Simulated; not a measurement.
## What a change of settings does to a run on CdO

The cell was built from the CsCl type and relaxed in the same program; it needn't be a known or the stable phase. The listed cell was then made from it by scaling, straining or moving an atom.

First run: DFT, PBE, PAW with the program's default frozen-core files, scalar-relativistic.

Command: `dft run input.yaml --threads 1 --pin off --max-ram 2048MiB --backend cpu --events-out ev --progress --plain --runs-dir out` The run took 2.9 s on 1 thread of Arm Neoverse V2, on a shared host, peak memory 0.33 GiB.

```yaml
crystal:
  lattice:
    - [2.8929001668, 0.0, 0.0]
    - [0.0, 2.8929001668, 0.0]
    - [0.0, 0.0, 2.8929001668]
  atoms:
    - { symbol: Cd, position: [0.0, 0.0, 0.0] }
    - { symbol: O, position: [0.5, 0.5, 0.5] }
kpoints:
  mp_grid: { grid: [13, 13, 13] }
scf:
  occupations: { method: fermi_dirac, width: 0.03 }
hamiltonian:
  xc: pbe
  pseudopotentials: { kind: paw }
output:
  forces: true
  stress: true
  eigenvalues: true
  efg: { contact_densities: true }
  write_density: true
  write_potential: true
  elf: true
  volumetric_format: npy
```

Result: converged; pressure 5.79 GPa; no gap on the k mesh; 6 SCF iterations.

The input is then changed:

```diff
@@ -8,10 +8,10 @@
     - { symbol: O, position: [0.5, 0.5, 0.5] }
 kpoints:
-  mp_grid: { grid: [13, 13, 13] }
+  mp_grid: { grid: [13, 13, 13], shift: [0.5, 0.5, 0.5] }
 scf:
   occupations: { method: fermi_dirac, width: 0.03 }
 hamiltonian:
   xc: pbe
-  pseudopotentials: { kind: paw }
+  pseudopotentials: { kind: paw_fr }
 output:
   forces: true
@@ -23,3 +23,6 @@
   elf: true
   volumetric_format: npy
+magnetization:
+  noncollinear: true
+  spin_orbit: true
```

**Question.** Predict the outcome of the changed run.

**Answer.** It converged; pressure 5.75 GPa; no gap on the k mesh; 7 SCF iterations.
